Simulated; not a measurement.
## Which arrangement of a defect in rocksalt RbBr is lowest?

Calculated with an electronic-structure code (density functional theory, PAW, plane waves); no spin–orbit coupling unless a column names it. Supercell Br32Rb30Cd, charge 0, a = 13.700 Å, b = 13.700 Å, c = 13.700 Å, α = 90.00°, β = 90.00°, γ = 90.00°, the single k point (¼, ¼, ¼) without its symmetry partners. All starts hold the same atoms, so total energies compare directly. Each was relaxed with PBEsol in a fixed cell; other functionals are single points on PBEsol atoms.

Starts (places in fractions of the cell):
- start 1: Cd started on a Rb site and a Rb vacancy, 6.85 Å apart on the ideal sites at (0.500, 0.500, 0.500; 0.000, 0.500, 0.500)
- start 2: Cd started on a Rb site and a Rb vacancy, 8.39 Å apart on the ideal sites at (0.500, 0.500, 0.500; 0.250, 0.250, 0.000)
- start 3: Cd started on a Rb site and a Rb vacancy, 11.86 Å apart on the ideal sites at (0.500, 0.500, 0.500; 0.000, 0.000, 0.000)
- start 4: Cd started on a Rb site and a Rb vacancy, 4.84 Å apart on the ideal sites at (0.500, 0.500, 0.500; 0.250, 0.250, 0.500)

Task: Which start is likely to end lowest, and by about how much?

Result: PBEsol: start 1, by 0.27 eV over the next; r²SCAN: start 1, by 0.28 eV over the next; HSE06: start 1, by 0.26 eV over the next.

| start | PBEsol energy above the lowest (eV) | r²SCAN energy above the lowest (eV) | HSE06 energy above the lowest (eV) | moment (μB; PBEsol, HSE06) | nearest atoms at the end (Å) |
| --- | --- | --- | --- | --- | --- |
| start 1 | 0.00 | 0.00 | 0.00 | 0 (no spin) | Br 2.67, Br 2.67, Br 2.94, Br 2.94 |
| start 2 | 0.43 | 0.46 | 0.43 | 0 (no spin) | Br 2.83, Br 2.83, Br 2.84, Br 2.84 |
| start 3 | 0.45 | 0.50 | 0.47 | 0 (no spin) | Br 2.81, Br 2.82, Br 2.83, Br 2.83 |
| start 4 | 0.27 | 0.28 | 0.26 | 0 (no spin) | Br 2.77, Br 2.77, Br 2.79, Br 2.79 |

The functionals agree on the lowest. By HSE06 the Boltzmann weight of the second against the lowest is about 0.05 at 1000 K, before site counts and vibrations. In start 1 the two lie half a cell apart, so each meets a partner on both sides. By HSE06, against the pair started farthest apart (start 3), the nearest (start 4) lies 0.20 eV lower, and the lowest (start 1) binds by 0.47 eV; the far pair isn't yet free of its partner and images.

Nearest atoms count from the first placed atom, else from the first vacant site. Each end is a point of small forces, not tested as a minimum, and a lower structure may exist that no start reached.

Cost: 12 timed runs behind this (inputs of 63 atoms) took 9.2 to 46 s of wall time each (median 16 s), on one NVIDIA GB300 GPU, with 8 threads of Arm Neoverse V2. Among them: r2SCAN single point (4 runs), 9.2 to 10 s each; PBEsol relaxation (3 runs), 15 to 19 s each; HSE06 single point (4 runs), 43 to 46 s each. Launch command: `dft run in.yaml --threads 8 --pin off --max-ram 118750MiB --runs-dir r --events-out ev --progress --plain --backend cuda --devices 0,`. Each time covers all that its run computed. The hosts were shared, so the times are rough. The program was a development build.
